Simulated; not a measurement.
Input

```yaml
crystal:
  lattice:
    - [-1.6753126093, 1.6753126093, 1.6753126093]
    - [1.6753126093, -1.6753126093, 1.6753126093]
    - [1.6753126093, 1.6753126093, -1.6753126093]
  atoms:
    - { symbol: As, position: [0.0, 0.0, 0.0] }
hamiltonian:
  xc: r2scan
  pseudopotentials:
    kind: paw_fr
    paw:
      As: "pseudopotentials/As.paw"
basis:
  ecutwfc: 500
  fft_grid_basis: typed
kpoints:
  mp_grid: { grid: [13, 13, 13], shift: [0, 0, 0] }
magnetization:
  noncollinear: true
  spin_orbit: true
scf:
  occupations: { method: fermi_dirac, width: 0.1 }
output:
  write_density: true
  write_potential: true
  elf: true
  volumetric_format: npy
```

Terminal output

```
Engine: dft, x86_64-unknown-linux-gnu
Pseudopotentials: kind: paw_fr
Pseudopotential: As, paw_fr, valence charge 15, recommended cutoff 500 eV (meta_gga) 
Functional definition: r2SCAN
  parameter k0 = 0.174
  parameter k1 = 0.065
  parameter a1 = 4.9479
  exchange = r2scan_x(k0 = k0, k1 = k1, a1 = a1)
  correlation = r2scan_c
non-collinear run that drives no moment, with spin-orbit: no starting moment large enough to seed its density (crystal.atoms[].spin), no starting occupations that ask for one, no magnetisation constraint and no magnetic field, so the semilocal B_xc is pinned to zero
Crystal: 1 atoms, lattice volume = 18.808 Å³
Basis set: ecut = 500 eV, 459 PW (Γ), exchange–correlation on 96×96×96 points (64 copies of the dense FFT grid, shifted against one another)
Bands: 24, of which v1, the nominal top of the filled ones, is band 15 counted from 1 (14 counted from 0)
Symmetry: 48 space group operations + 48 with time reversal
Magnetic group: BNS 229.141 (UNI 1643), of the structure as read, at distance tolerance 2.7e-5 Å
k-points: 84 of 2197
Projection manifold: j_resolved (fully-relativistic pseudo-atomic orbitals)
Non-local potential: As, projectors of the file, l = 0: 2, l = 1: 4, l = 2: 6, l = 3: 2
PAW form: soft (Blöchl's): semilocal exchange-correlation on the pseudo side does not see the compensation charge
PAW frozen core: As, regenerated for the run's functional (the file was generated under x = pbe(κ = 0.804, μ = 0.2195149727645171), c = pbe(β = 0.06672455060314922))
PAW one-centre angular grid: As, 590 points (default); XC on 257 of its mesh's 2695 points in the sphere
Initial density: superposition of atomic densities (chi_scale 0.1, normalization cell)
Initial wavefunctions: pseudopotential atomic-orbital guess
Functional: x = r2scan, c = r2scan; τ floored in thin density (d = 2e-4 eV/Å³)
iter 1 solved again at ethr=1.09e-4 eV; its pass at ethr=3.10e-3 eV (dr2=1.63e-2 eV) is discarded
SCF iter   1: F=—  HF=-4860.948097 eV  |F-HF|=—  |Δ(HF+E_count)|=         —  Δρ=1.15e-2  dr2=1.65e-2  dr2_τ=1.41e-4  dr2_m=0.00e0 (ungated)  ethr=1.09e-4  |M|=0.00e0 ∫|m|=0.00e0 μB  |m|>n=0.0e0 m-floor=0.0e0 τ_xc=0.0e0  β_m=0.30  ⟨swp⟩=1.6  Hψ=8312  notcnv=0
SCF iter   2: F=—  HF=-4860.962837 eV  |F-HF|=—  |Δ(HF+E_count)|=   1.47e-2  Δρ=8.18e-3  dr2=8.01e-3  dr2_τ=3.13e-5  dr2_m=0.00e0 (ungated)  ethr=1.09e-4  |M|=0.00e0 ∫|m|=0.00e0 μB  |m|>n=0.0e0 m-floor=0.0e0 τ_xc=0.0e0  β_m=0.58  ⟨swp⟩=2.0  Hψ=1571  notcnv=0
SCF iter   3: F=—  HF=-4860.967864 eV  |F-HF|=—  |Δ(HF+E_count)|=   5.03e-3  Δρ=1.28e-3  dr2=1.69e-4  dr2_τ=1.12e-6  dr2_m=0.00e0 (ungated)  ethr=5.34e-5  |M|=0.00e0 ∫|m|=0.00e0 μB  |m|>n=0.0e0 m-floor=0.0e0 τ_xc=0.0e0  β_m=0.64  ⟨swp⟩=3.0  Hψ=2016  notcnv=0
SCF iter   4: F=—  HF=-4860.968040 eV  |F-HF|=—  |Δ(HF+E_count)|=   1.76e-4  Δρ=1.53e-4  dr2=2.40e-6  dr2_τ=1.91e-8  dr2_m=0.00e0 (ungated)  ethr=1.13e-6  |M|=0.00e0 ∫|m|=0.00e0 μB  |m|>n=0.0e0 m-floor=0.0e0 τ_xc=0.0e0  β_m=0.71  ⟨swp⟩=2.0  Hψ=1219  notcnv=0
SCF iter   5: F=—  HF=-4860.968042 eV  |F-HF|=—  |Δ(HF+E_count)|=   1.59e-6  Δρ=2.83e-5  dr2=7.42e-8  dr2_τ=8.88e-10  dr2_m=0.00e0 (ungated)  ethr=6.67e-10  |M|=0.00e0 ∫|m|=0.00e0 μB  |m|>n=0.0e0 m-floor=0.0e0 τ_xc=0.0e0  β_m=0.68  ⟨swp⟩=2.4  Hψ=4208  notcnv=0
SCF iter   6: F=-4860.968042 eV  HF=-4860.968042 eV  |F-HF|=8.98e-9  |Δ(HF+E_count)|=   1.68e-8  Δρ=4.50e-6  dr2=2.67e-9  dr2_τ=2.60e-11  dr2_m=0.00e0 (ungated)  ethr=4.94e-10  |M|=0.00e0 ∫|m|=0.00e0 μB  |m|>n=0.0e0 m-floor=0.0e0 τ_xc=0.0e0  ⟨swp⟩=3.3  Hψ=3266  notcnv=0
SCF 1 converged in 6 iterations: F = -4860.968042 eV  dr2 = 2.67e-9
SCF converged after 6 iterations
Magnetization: |M| = 0.0000 μB,  M = (+0.0000, +0.0000, +0.0000) μB
Absolute magnetization: 0.0000 μB (∫|m|)
  site 0: m = (+0.0000, +0.0000, +0.0000) μB, |m| = 0.0000 μB  (R = 1.20 Å)
Free energy (F): -4860.968042 eV
Harris-Foulkes:  -4860.968042 eV  (|F-HF|=8.98e-9)
Internal energy: -4860.947077 eV  (E = F + TS)
E sigma→0 (E₀):  -4860.957559 eV
Entropy (-TS):   -0.020965 eV (-20.965 meV/atom)
Fermi energy:    12.446434 eV
--- Per-component energies (eV) ---
  E_band       = -213.965216
  E_kinetic    = 102.066844
  E_local      = -1440.336364  (includes V_loc(G=0)·N_el)
  E_nonlocal   = -670.252220
  E_hartree    = 826.402503
  E_xc         = -74.021553
  E_vxc        = -84.470548  (∫ρ·V_xc dr)
  E_paw        = -1843.868721  (= ΣΔE_a)
  E_vpaw       = 221.638305  (= ΣTr[D̂ρ^β])
  E_aug_tail   = -0.000005  (compensation charges beyond the density's cutoff)
  E_vtau       = 4.584816  (kinetic-family band-sum trace: ∫τ·v_τ [+ j·A + Jᵃ·Aᵃ] dr)
  E_ewald      = -1759.496410
  E_core_change = -1.441151  (= ΣΔE_core)
  E_smearing   = -0.020965  (= −TS)
  E_closure    = 0.000000  (closes the sum)
  Σ components = -4860.968042   (vs F -4860.968042, Δ=0.00e0)
--- Band table (eV; the first three rows and the last of 84) ---
  k-point 0: bands = ["-24.8864", "-24.8864", "-24.8864", "-24.8864", "-24.1726", "-24.1726", "-24.1481", "-24.1481", "-24.1481", "-24.1481", "-3.3432", "-3.3432", "18.4286", "18.4286", "19.0122", "19.0122", "19.0122", "19.0122", "26.4311", "26.4311", "26.4311", "26.4311", "26.4726", "26.4726"]
  k-point 1: bands = ["-24.8862", "-24.8862", "-24.8852", "-24.8852", "-24.1711", "-24.1711", "-24.1486", "-24.1486", "-24.1470", "-24.1470", "-3.1862", "-3.1862", "17.6853", "17.6853", "18.3740", "18.3740", "18.8172", "18.8172", "25.7408", "25.7408", "25.9871", "25.9871", "27.2051", "27.2051"]
  k-point 2: bands = ["-24.8856", "-24.8856", "-24.8821", "-24.8821", "-24.1674", "-24.1674", "-24.1499", "-24.1499", "-24.1439", "-24.1439", "-2.7174", "-2.7174", "15.4366", "15.4366", "17.3718", "17.3718", "18.5069", "18.5069", "24.5092", "24.5092", "24.5295", "24.5295", "28.4999", "28.4999"]
  k-point 83: bands = ["-24.8689", "-24.8689", "-24.8687", "-24.8687", "-24.1482", "-24.1482", "-24.1479", "-24.1479", "-24.1141", "-24.1141", "5.5558", "5.5558", "9.8952", "9.8952", "10.1787", "10.1787", "10.2515", "10.2515", "16.7960", "16.7960", "17.2519", "17.2519", "37.1886", "37.1886"]
```

Launched by

```sh
dft run input.yaml --threads 1 --pin off --max-ram 3584MiB --backend cpu --events-out ev --progress --plain --runs-dir out
```

On 1 thread of Intel(R) Xeon(R) Platinum 8259CL CPU @ 2.50GHz (Skylake/Cascade Lake) (shared host) this took about 26 s of wall time and 25 s of CPU time.
